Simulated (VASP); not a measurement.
## A slab model of the (0 0 1) face of NbAs

Wanted: how the (0 0 1) face of NbAs relaxes, and what it costs to take an electron out. The start is a cell from a database of measured crystal structures.

Calculated with VASP 6.6.1; PBE with D3(BJ); plane waves and PAW (Nb_pv, As), in the first sound run; inputs show where later runs differ.

Report form: the programs' logs are mostly left out.

### Step 1. The structure

Symmetry: I4_1md, No. 109, tetragonal system. Conventional cell: a = 3.452 Å, b = 3.452 Å, c = 11.680 Å, α = 90.00°, β = 90.00°, γ = 90.00°. Nearest to Nb lie 6 As at 2.60 to 2.63 Å. Nearest to As lie 6 Nb at 2.60 to 2.63 Å. Farther neighbours are not listed.

### Step 2. The bulk reference

The surface energy counts from the bulk crystal, run with the slab's cutoff and functional on a dense mesh.

INCAR reads:

```
SYSTEM = NbAs
PREC = Normal
ENCUT = 300
EDIFF = 1E-05
NELM = 120
ISMEAR = 0
SIGMA = 0.05
LREAL = .FALSE.
ALGO = Fast
GGA = PE
IVDW = 12
NBANDS = 22
LASPH = .TRUE.
LORBIT = 11
LWAVE = .FALSE.
LCHARG = .FALSE.
KPAR = 2
```

POSCAR reads:

```
NbAs
1.0
   -1.7258500000      1.7258500000      5.8400000000
    1.7258500000     -1.7258500000      5.8400000000
    1.7258500000      1.7258500000     -5.8400000000
Nb As
2 2
Direct
    0.5000000000      0.0000000000      0.5000000000
    0.7500000000      0.7500000000      0.0000000000
    0.9160000000      0.4160000000      0.5000000000
    0.1660000000      0.1660000000      0.0000000000
```

KPOINTS reads:

```
Automatic mesh
0
Gamma
17 17 17
0 0 0
```

The projector-augmented-wave data sets are Nb_pv and As (PBE family, release 64).

The run is started by

```bash
> mpirun -np 2 vasp_std
```

It took 2 min on 2 MPI ranks of AMD EPYC 9R45, shared host; peak memory 0.67 GiB; 3.7 min of CPU time.

Numbers from this step:

| Property | Result |
| --- | --- |
| electronic cycles | 15 |
| electrons | 32 |
| free energy (TOTEN) | -34.73 eV |
| energy at zero smearing | -34.73 eV |
| Fermi energy | 6.415 eV |
| labelled metallic, from the levels on this mesh | yes |

Force by atom:

```csv
atom,x (eV/Å),y (eV/Å),z (eV/Å),size
Nb1,0.000,0.000,-0.306,0.306
Nb2,0.000,0.000,-0.306,0.306
As3,0.000,0.000,0.306,0.306
As4,0.000,0.000,0.306,0.306
```

The bulk cell was not relaxed and keeps forces of up to 0.31 eV/Å. A relaxed slab gains this strain too, so surface energies counted from it come out too low.

Energy at zero smearing: -34.73032 eV.

### Step 3. Surface relaxation

This step: PBE with D3(BJ); plane waves and PAW (As, Nb_pv) (VASP 6.6.1).

System of this step: NbAs. The cell holds 8 atoms: 4 As and 4 Nb. Its edges and angles: a = 3.452 Å, b = 3.452 Å, c = 24.741 Å, α = 90.0°, β = 90.0°, γ = 90.0°. It derives from NbAs. The (0 0 1) slab of NbAs, cut from the database cell. Vacuum lies along c.

The free atoms relax, while those held by selective dynamics keep their cut positions.

Edit INCAR of step 2 so:

```diff
@@ -11,3 +11,3 @@
 IVDW = 12
-NBANDS = 22
+NBANDS = 40
 LASPH = .TRUE.
@@ -17 +17,10 @@
 KPAR = 2
+IBRION = 2
+NSW = 40
+ISIF = 2
+EDIFFG = -0.03
+POTIM = 0.4
+MAXMIX = 40
+IDIPOL = 3
+LDIPOL = .TRUE.
+DIPOL = 0.5 0.5 0.5
```

POSCAR reads:

```
NbAs
1.0
    3.4517000000      0.0000000000      0.0000000000
    0.0000000000      3.4517000000      0.0000000000
    0.0000000000      0.0000000000     24.7411200000
As Nb
4 4
Selective dynamics
Direct
    0.0000000000      0.0000000000      0.3031390700  F F F
    0.5000000000      0.0000000000      0.4211612100  F F F
    0.5000000000      0.5000000000      0.5391833500  T T T
    0.0000000000      0.5000000000      0.6572054900  T T T
    0.5000000000      0.5000000000      0.3427945100  F F F
    0.0000000000      0.5000000000      0.4608166500  F F F
    0.0000000000      0.0000000000      0.5788387900  T T T
    0.5000000000      0.0000000000      0.6968609300  T T T
```

KPOINTS reads:

```
Automatic mesh
0
Gamma
8 8 1
0 0 0
```

PAW data sets: As and Nb_pv (PBE family, release 64).

The run is started by

```bash
> mpirun -np 2 vasp_std
```

The job ended after 4.3 min (2 MPI ranks; peak memory 0.45 GiB).

The run keeps the 4 symmetry operations of its start, so it cannot find a distortion of lower symmetry.

Relaxation path:

```csv
step,energy less that of the first step (eV),largest force (eV/Å)
1,0.0000,0.9821
2,-0.0497,0.5301
3,-0.0635,0.2454
4,-0.0638,0.2515
5,-0.0688,0.1283
6,-0.0700,0.0744
7,-0.0700,0.1122
8,-0.0711,0.0617
9,-0.0712,0.0475
10,-0.0712,0.0920
11,-0.0720,0.0646
12,-0.0733,0.0267
```

The atoms that moved most (Å):

```csv
atom,dx,dy,dz,length
Nb8,0.000,0.000,-0.124,0.124
As4,0.000,0.000,0.033,0.033
As3,0.000,0.000,0.010,0.010
Nb7,0.000,0.000,-0.009,0.009
```

Final coordinates:

```xyz
8
Lattice="3.4517 0.0000 0.0000 0.0000 3.4517 0.0000 0.0000 0.0000 24.7411" Properties=species:S:1:pos:R:3
As    0.0000    0.0000    7.5000
As    1.7259    0.0000   10.4200
As    1.7259    1.7259   13.3500
As    0.0000    1.7259   16.2928
Nb    1.7259    1.7259    8.4811
Nb    0.0000    1.7259   11.4011
Nb    0.0000    0.0000   14.3118
Nb    1.7259    0.0000   17.1171
```

Numbers from this step:

| Quantity | Value |
| --- | --- |
| electronic cycles | 134 |
| electrons | 64 |
| free energy (TOTEN) | -65.5783 eV |
| energy at zero smearing | -65.5742 eV |
| Fermi energy | 0.6757 eV |
| dipole moment | 0, 0, -0.06955 e·Å |

The run ended after 12 ionic steps, 0.073 eV below its first step, once the forces on the free atoms met EDIFFG = -0.03.

Only the dipole across the slab is computed (IDIPOL = 3); zeros along the plane are no results.

VASP counts the dipole in electrons times Å, so a positive number points the physical dipole along −c.

### Step 4. Potential and states of the slab

A static run writes the electrostatic potential without exchange and correlation (LVHAR), which is flat in the vacuum and gives the level to count from. The dipole correction cancels the field that unlike faces would set up across the vacuum.

INCAR reads:

```
SYSTEM = NbAs
PREC = Normal
ENCUT = 300
EDIFF = 1E-06
NELM = 120
ISMEAR = 0
SIGMA = 0.05
LREAL = .FALSE.
ALGO = Fast
GGA = PE
IVDW = 12
NBANDS = 52
LASPH = .TRUE.
LORBIT = 11
LWAVE = .TRUE.
LCHARG = .TRUE.
IDIPOL = 3
LDIPOL = .TRUE.
DIPOL = 0.5 0.5 0.5
LVHAR = .TRUE.
LVACPOTAV = .TRUE.
LELF = .TRUE.
NEDOS = 1500
```

POSCAR reads:

```
NbAs
1.0
    3.4517000000      0.0000000000      0.0000000000
    0.0000000000      3.4517000000      0.0000000000
    0.0000000000      0.0000000000     24.7411200000
As Nb
4 4
Direct
    0.0000000000      0.0000000000      0.3031390700
    0.5000000000      0.0000000000      0.4211612100
    0.5000000000      0.5000000000      0.5395885893
    0.0000000000      0.5000000000      0.6585313029
    0.5000000000      0.5000000000      0.3427945100
    0.0000000000      0.5000000000      0.4608166500
    0.0000000000      0.0000000000      0.5784624301
    0.5000000000      0.0000000000      0.6918463089
```

KPOINTS is that of step 3.

The run is started by

```bash
> mpirun -np 2 vasp_std
```

The job ended after 84 s (2 MPI ranks; peak memory 0.37 GiB).

Numbers from this step:

| Property | Result |
| --- | --- |
| electronic cycles | 36 |
| Fermi energy | 0.6724 eV |
| DOS at the Fermi level | 6.559 states/eV/cell |
| dipole moment | 0, 0, -0.07007 e·Å |
| vacuum levels | 4.598, 5.665 eV |
| work functions of the upper and lower face | 3.926, 4.993 eV |

The density of states has structure finer than the step of the table below, so its rows give means over 1 eV, whole bins alone (the curve runs from -12.0 to 7.95 eV). Peaks (eV: height): total -2.6: 9.54, -0.9: 10.5, 2.5: 11.7, 3.7: 9.86; As s -11.5: 1.87, -11.0: 4.54, -10.8: 4.83, -10.0: 2.70; As p -5.1: 1.72, -4.6: 1.81, -3.3: 2.19, -2.6: 2.57; Nb s -5.5: 0.659, -5.2: 0.530, 5.4: 0.590, 6.8: 0.702; Nb p -3.6: 0.396, -3.3: 0.431, -2.6: 0.488, -0.9: 0.375.

Means over bins of 0.086 eV. The density of states by energy, zero at the Fermi level; means over each step; values in states/eV/cell:

```csv
energy (eV),total,As s,As p,Nb s,Nb p,Nb d
-11,4.72,2.75,0.0161,0.107,0.183,0.307
-10,1.63,0.978,0.00679,0.0137,0.0458,0.101
-9,0,0,0,0,0,0
-8,0,0,0,0,0,0
-7,0,0,0,0,0,0
-6,0.940,0.0110,0.231,0.140,0.0312,0.128
-5,4.56,0.0444,1.15,0.343,0.180,0.965
-4,4.50,0.0658,1.16,0.211,0.225,1.06
-3,6.97,0.0439,1.81,0.119,0.346,2.20
-2,5.02,0.0107,1.15,0.0321,0.176,2.06
-1,6.67,0.0279,0.670,0.0805,0.203,3.59
0,5.52,0.0193,0.378,0.0482,0.146,3.25
1,5.32,0.0247,0.216,0.0524,0.0874,3.74
2,6.87,0.0991,0.378,0.114,0.118,4.93
3,6.98,0.202,0.582,0.170,0.171,4.49
4,6.59,0.311,0.773,0.183,0.222,3.15
5,5.01,0.0899,0.757,0.183,0.188,1.69
6,4.19,0.0378,0.513,0.255,0.136,1.12
7,2.49,0.0519,0.181,0.277,0.138,0.353
```

The planar average of the electrostatic potential oscillates, so the rows of the table below give means over windows of 2.98 Å about each position, cut where the curve ends. Its maxima inside the range that stand out by 2 % of the span (Å: eV): 2.9: 4.99, 9.5: -1.18, 12.4: -1.11, 15.3: -0.967. Its minima: 7.8: -11.3, 10.8: -11.5, 13.7: -11.6, 16.6: -12.5.

Zero at the Fermi level. Planar average of the electrostatic potential against height; means over each step:

height (Å), planar average of the electrostatic potential (eV) and a bar from the least value:
```
     1.49        5.0 ##############################
     4.47        4.9 ##############################
     7.45       -4.7 #####
    10.43       -6.2 #
    13.41       -6.2 #
    16.39       -6.4 
    19.37        2.9 ########################
    22.35        3.9 ###########################
```

Density of states in the PAW spheres, an atom over height of the layer and energy from the Fermi level.

Ten even steps from '0' (0.00 states/eV) to '9' (2.34 states/eV), each cell a mean:
```
01010106
01020209
13030306
14050504
13030403
02010101
13121100
13232312
13232322
12121322
12111111
11111111
01111111
01111111
00121211
00111111
00000000
00000000
00000000
00000000
00000000
00000000
```
Columns: height of the layer (Å) from 7.5 to 17.1 (not evenly spaced); rows upwards: energy from the Fermi level (eV) from -7.9 to 0.5.

Force by atom:

```csv
atom,x (eV/Å),y (eV/Å),z (eV/Å),size
As1,0.000,0.000,-0.073,0.073
As2,0.000,0.000,0.288,0.288
As3,0.000,0.000,0.006,0.006
As4,0.000,0.000,-0.024,0.024
Nb5,0.000,0.000,-0.142,0.142
Nb6,0.000,0.000,-0.018,0.018
Nb7,0.000,0.000,-0.007,0.007
Nb8,0.000,0.000,-0.028,0.028
```

Electrostatic potential energy in the ca plane at fractional y = 0.000, with atoms of As and Nb within 0.2 Å of it. With pseudopotentials it is smooth inside the atoms' cores, unlike the true potential.

Ten even steps from '0' (-42 eV) to '9' (6 eV), each cell a mean:
```
99999999999999999950210699999999999976444578
99999999999999999984115899987789999987555678
99999999999999999998778999841148999998777889
99999999999999999999999998602106899999889999
99999999999999999999999998504405899999999999
99999999999999999999888998710017999998888899
99999999999999999987557899875578999987666789
99999999999999999971002799998889999986545678
99999999999999999850440589999999999976434568
```
Columns run along c (16.0 Å, from fractional 0.00 to 0.65 of the cell; values clipped at the 3rd and 97th percentile), rows up along a (3.5 Å). Atoms in or near the plane, at fractional coordinates: As at (0.30, 0.00), As at (0.42, 0.50), Nb at (0.58, 0.00).

Valence density in the ca plane at fractional y = 0.000, with atoms of As and Nb within 0.2 Å of it. It is the smooth field of the valence electrons, not physical close to the nuclei.

Ten steps, logarithmic in the rise over the least value, from '0' (-0.1 e/Å³) to '9' (4.5 e/Å³), each cell a mean:
```
22222222222222223455435543334444433447999854
22222222222222222345555543445554433345787644
22222222222222222334555444455555433334555444
22222222222222222233444444553455433334444444
22222222222222222233344444550155433334444334
22222222222222222234444444555555433334444444
22222222222222222345555444455554433344666544
22222222222222223355555543344444433346898754
22222222222222223455105543333444433457999864
```
Columns run along c (16.0 Å, from fractional 0.00 to 0.65 of the cell), rows up along a (3.5 Å). Atoms in or near the plane, at fractional coordinates: As at (0.30, 0.00), As at (0.42, 0.50), Nb at (0.58, 0.00).

ELF in the ca plane at fractional y = 0.000, with atoms of As and Nb within 0.2 Å of it. It is the smooth field of the valence electrons, not physical close to the nuclei.

Ten even steps from '0' (0.00) to '9' (0.89), each cell a mean:
```
00000000000000247999767752113455444423310332
00000000000000136899988752357887533322333433
00000000000000012467887644678898621111222235
00000000010000000123444446886578620012222345
00000000000000000012333346886478620012333455
00000000000000001346666545787788621111222245
00000000000000124789988743467898532211233334
00000000000000247899878752135666444323422432
00000000000001258999656752001334445534300232
```
Columns run along c (16.0 Å, from fractional 0.00 to 0.65 of the cell), rows up along a (3.5 Å). Atoms in or near the plane, at fractional coordinates: As at (0.30, 0.00), As at (0.42, 0.50), Nb at (0.58, 0.00).

The density of states holds every band computed, so its fall toward the upper end of the range is no gap.

The map of layer states is cut here 0.5 eV above the Fermi level, so it leaves out the states above that.

The vacuum level lies 3.93 eV above the Fermi level at the upper face; the two faces differ by 1.07 eV, the step that the slab's dipole of -0.070 e·Å makes.

VASP counts the dipole in electrons times Å, so a positive number points the physical dipole along −c.

The program found no field-free point at its default tolerance, but its printed level agrees with the flat part of the planar average.

On this mesh the fine structure of the density of states is sampling noise, and high empty states may be cut by the number of bands.

### Step 5. Tunnelling image, filled states within 0.5 eV

A partial density over this window, at constant height above the top atom, is the Tersoff-Hamann picture of a tunnelling image.

INCAR reads:

```
SYSTEM = NbAs
PREC = Normal
ENCUT = 300
EDIFF = 1E-05
NELM = 120
ISMEAR = 0
SIGMA = 0.05
LREAL = .FALSE.
ALGO = Fast
GGA = PE
IVDW = 12
NBANDS = 52
LASPH = .TRUE.
LWAVE = .FALSE.
LCHARG = .FALSE.
ISTART = 1
LPARD = .TRUE.
NBMOD = -3
EINT = -0.5 0
LSEPB = .FALSE.
LSEPK = .FALSE.
```

POSCAR is that of step 4.

KPOINTS is that of step 4.

The run starts from files that an earlier step left in the folder.

The run is started by

```bash
> mpirun -np 2 vasp_std
```

Run time: 1.4 s. Hardware: 2 MPI ranks.

Local density of states in the window along a and b. Constant height, 2.5 Å above the top atom.

Values in units of 1e-3 e/Å³, 12 rows by 16 columns, each cell a mean:
```
3.0 3.0 3.0 3.0 3.0 3.0 3.0 3.0 3.0 3.0 3.0 3.0 3.0 3.0 3.0 3.0
2.9 2.9 2.9 3.0 3.0 3.1 3.1 3.1 3.1 3.1 3.1 3.0 3.0 2.9 2.9 2.9
2.7 2.7 2.8 2.9 3.0 3.1 3.2 3.2 3.2 3.2 3.1 3.0 2.9 2.8 2.8 2.7
2.5 2.6 2.6 2.8 2.9 3.1 3.2 3.3 3.3 3.3 3.1 3.0 2.8 2.7 2.6 2.5
2.4 2.4 2.5 2.7 2.9 3.1 3.2 3.3 3.4 3.3 3.2 3.0 2.8 2.6 2.5 2.4
2.3 2.4 2.5 2.7 2.9 3.1 3.2 3.4 3.4 3.3 3.2 3.0 2.8 2.6 2.4 2.3
2.3 2.4 2.5 2.7 2.9 3.1 3.2 3.4 3.4 3.3 3.2 3.0 2.8 2.6 2.4 2.3
2.4 2.5 2.6 2.7 2.9 3.1 3.2 3.3 3.3 3.3 3.2 3.0 2.8 2.6 2.5 2.4
2.6 2.6 2.7 2.8 2.9 3.1 3.2 3.3 3.3 3.2 3.1 3.0 2.9 2.7 2.7 2.6
2.8 2.8 2.8 2.9 3.0 3.1 3.1 3.2 3.2 3.2 3.1 3.0 3.0 2.9 2.8 2.8
2.9 2.9 3.0 3.0 3.0 3.1 3.1 3.1 3.1 3.1 3.1 3.0 3.0 3.0 3.0 2.9
3.0 3.0 3.0 3.0 3.0 3.0 3.0 3.0 3.0 3.0 3.0 3.0 3.0 3.0 3.0 3.0
```
Columns: along a (fractional) from 0 to 0.969; rows upwards: along b (fractional) from 0 to 0.969.

Partial charge density in the ca plane at fractional y = 0.000, with atoms of As and Nb within 0.2 Å of it. It is the smooth field of the valence electrons, not physical close to the nuclei.

Ten even steps from '0' (-1.76 × 1e-2 Å⁻³) to '9' (9.84 × 1e-2 Å⁻³), each cell a mean:
```
11111111111111112466213321111122333334697532
11111111111111112344333321112222222223576433
11111111111111111222222221122222222222333323
11111111111111111111122222221122111111222223
11111111111111111111112222221122111111222222
11111111111111111122222222222222211112222223
11111111111111111233323221122222222222454333
11111111111111112355323321111222233333687532
11111111111111112475003321111122333334698532
```
Columns run along c (16.0 Å, from fractional 0.00 to 0.65 of the cell), rows up along a (3.5 Å). Atoms in or near the plane, at fractional coordinates: As at (0.30, 0.00), As at (0.42, 0.50), Nb at (0.58, 0.00).

Shared out to the nearest atoms, the partial charge density (by size) has 77 % on Nb; its largest share on one atom is 39 % (Nb8), and it takes 5 of the 8 atoms to pass 80 %.

Between its 5th and 95th percentile the partial density varies by a factor of 1.4, which sets the contrast of the image.

### Step 6. Tunnelling image, empty states within 0.5 eV

Edit INCAR of step 5 so:

```diff
@@ -18,3 +18,3 @@
 NBMOD = -3
-EINT = -0.5 0
+EINT = 0 0.5
 LSEPB = .FALSE.
```

POSCAR is that of step 5.

KPOINTS is that of step 5.

The run starts from files that an earlier step left in the folder.

The run is started by

```bash
> mpirun -np 2 vasp_std
```

The job ended after 1.4 s (2 MPI ranks; 1.6 s of CPU time).

Local density of states in the window along a and b. Constant height, 2.5 Å above the top atom.

Ten even steps from '0' (2.10 × 1e-3 e/Å³) to '9' (4.51 × 1e-3 e/Å³), each cell a mean:
```
22333445567788999998877655443332
22233445567788999998877655443322
22223345567789999999877655433222
22223344567789999999877654433222
11122334567789999999877654332211
11112234566789999999876654322111
00112234556789999999876554322110
00011233456788999998876543321100
00011223456788999998876543221100
00001223456788999998876543221000
00001223456788999998876543221000
00001223456788999998876543221000
00001223456788999998876543221000
00011233456788999998876543321100
00111234456789999999876544321110
11112234566789999999876654322111
11122334567789999999877654332211
12222344567789999999877654432222
22223345567789999999877655433222
22233345567789999999877655433322
22333445567788999998877655443332
22333445567788999998877655443332
```
Columns: along a (fractional) from 0 to 0.969; rows upwards: along b (fractional) from 0 to 0.969.

Partial charge density in the ca plane at fractional y = 0.000, with atoms of As and Nb within 0.2 Å of it. It is the smooth field of the valence electrons, not physical close to the nuclei.

Values in units of 1e-2 Å⁻³, 5 rows by 16 columns, each cell a mean:
```
0.0 0.0 0.0 0.0 0.0 0.2 2.1 0.9 1.3 0.2 0.1 0.2 0.2 1.0 3.4 0.9
0.0 0.0 0.0 0.0 0.0 0.1 0.5 0.4 0.6 0.2 0.3 0.4 0.1 0.4 0.8 0.7
0.0 0.0 0.0 0.0 0.0 0.0 0.2 0.1 0.5 0.3 0.1 0.4 0.1 0.1 0.2 0.4
0.0 0.0 0.0 0.0 0.0 0.1 0.9 0.6 0.7 0.2 0.3 0.3 0.1 0.6 1.3 0.9
0.0 0.0 0.0 0.0 0.0 0.2 2.6 0.6 1.5 0.2 0.1 0.2 0.2 1.0 4.1 0.7
```
Columns run along c (16.0 Å, from fractional 0.00 to 0.65 of the cell), rows up along a (3.5 Å). Atoms in or near the plane, at fractional coordinates: As at (0.30, 0.00), As at (0.42, 0.50), Nb at (0.58, 0.00).

Shared out to the nearest atoms, the partial charge density (by size) has 79 % on Nb; its largest share on one atom is 51 % (Nb8), and it takes 5 of the 8 atoms to pass 80 %.

Between its 5th and 95th percentile the partial density varies by a factor of 2.0, which sets the contrast of the image.

### Step 7. The slab in a field, field -0.1

A field across the slab, with the atoms held, gives the electronic response: the dipole changes linearly with the field, and the energy has a linear term from the slab's own dipole and a quadratic one from its polarisability.

INCAR reads:

```
SYSTEM = NbAs
PREC = Normal
ENCUT = 300
EDIFF = 1E-06
NELM = 120
ISMEAR = 0
SIGMA = 0.05
LREAL = .FALSE.
ALGO = Fast
GGA = PE
IVDW = 12
NBANDS = 40
LASPH = .TRUE.
LORBIT = 11
LWAVE = .FALSE.
LCHARG = .FALSE.
KPAR = 2
IDIPOL = 3
LDIPOL = .TRUE.
DIPOL = 0.5 0.5 0.5
EFIELD = -0.1
LVHAR = .TRUE.
```

POSCAR is that of step 6.

KPOINTS is that of step 6.

The run is started by

```bash
> mpirun -np 2 vasp_std
```

Wall time 68 s (2 MPI ranks); peak memory 0.43 GiB.

Numbers from this step:

- electronic cycles: 37
- free energy (TOTEN): -65.5897 eV
- energy at zero smearing: -65.5857 eV
- Fermi energy: 0.697 eV
- dipole moment: 0, 0, -0.1587 e·Å

Zero at the Fermi level. Planar average of the electrostatic potential against height:

```csv
height (Å),planar average of the electrostatic potential (eV)
0.0,4.41
0.5,4.43
1.0,4.48
1.5,4.53
2.0,4.58
2.5,4.63
3.0,4.68
3.5,4.73
4.0,4.77
4.5,4.82
5.0,4.83
5.5,4.75
6.0,4.28
6.5,2.37
7.0,-4.86
7.5,-9.66
8.0,-10.7
8.5,-6.12
9.0,-3.16
9.5,-1.18
10.0,-6.48
10.5,-10.3
11.0,-10.3
11.5,-5.86
12.0,-2.73
12.5,-1.36
13.0,-7.22
13.5,-10.9
14.0,-9.60
14.5,-5.41
15.0,-2.20
15.5,-1.78
16.0,-8.38
16.5,-12.2
17.0,-9.28
17.5,-4.63
18.0,-0.967
18.5,2.04
19.0,3.24
19.5,3.70
20.0,3.89
20.5,3.99
21.0,4.06
21.5,4.11
22.0,4.17
22.5,4.22
23.0,4.27
23.5,4.32
24.0,4.37
24.5,4.41
```

[end of part 1 of 2]

[Lines on the potential files, build, host, timing and source positions are cut from VASP's logs without a mark.]

[Logs are printed without paths, hosts, clocks, repeated set-up lines and the standing remarks that a program may print on its own settings, such as how far it seeks lower states.]

[Hosts, paths, dates, database ids (printed as entryN), source tags and the programs' standing remarks are cut or masked in the printed files.]

[In band tables of VASP the shares of atoms and orbitals are scaled to a sum of 1 inside the atoms' spheres.]

[Runs that stopped without an error message from VASP are left out.]
